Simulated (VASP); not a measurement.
Wanted: the native input for a VASP 6.6.1 run.

```
Task                   : relaxation of the atoms
Functional             : PBE
Dispersion             : D3(BJ)
Potentials or basis    : VASP PAW PBE potentials, release 64 (N)
Cutoff                 : 450 eV
k mesh                 : 1 × 1 × 1
Occupations            : gaussian, width 0.005 eV
Spin                   : no spin polarisation
Further INCAR settings : ALGO = Normal; EDIFF = 1e-06; ISYM = 0; IBRION = 2; EDIFFG = -0.01; NSW = 80
```

The structure of N2 lies in POSCAR:

```
N
1.0
   14.0000000000      0.0000000000      0.0000000000
    0.0000000000     14.5000000000      0.0000000000
    0.0000000000      0.0000000000     15.0000000000
N
2
Direct
    0.5019266500      0.4989812700      0.4645155800
    0.4980733500      0.5010187300      0.5354844200
```

One way to write it, as run:

INCAR

```
  PREC = Accurate
  ENCUT = 450
  EDIFF = 1E-6
  ISMEAR = 0
  SIGMA = 0.005
  LREAL = F
  LASPH = T
  NELM = 200
  ALGO = Normal
  ISIF = 2
  LWAVE = F
  LCHARG = F
  GGA = PE
  IVDW = 12
  IBRION = 2
  NSW = 80
  EDIFFG = -0.01
  ISYM = 0
```

KPOINTS

```
regular mesh
0
Gamma
  1 1 1
```

Potentials or basis: VASP PAW PBE potentials, release 64 (N).

Launch:

```console
$ cat potpaw_PBE.64/N/POTCAR > POTCAR
$ mpirun -np 2 vasp_gam > vasp.out
```

It gave:

```
Energy gained by relaxing       : 100.6 meV/atom
Ionic steps                     : 10
Gap between the frontier levels : 8.05 eV
Dispersion energy per atom      : -0.006 eV
```

Caveat: the standard files for N, O and F lose accuracy on very short bonds.

Run time: 5.4 min on 2 MPI ranks on Intel(R) Xeon(R) 6975P-C (Granite Rapids), on a shared host, peak memory 1.1 GiB a rank.
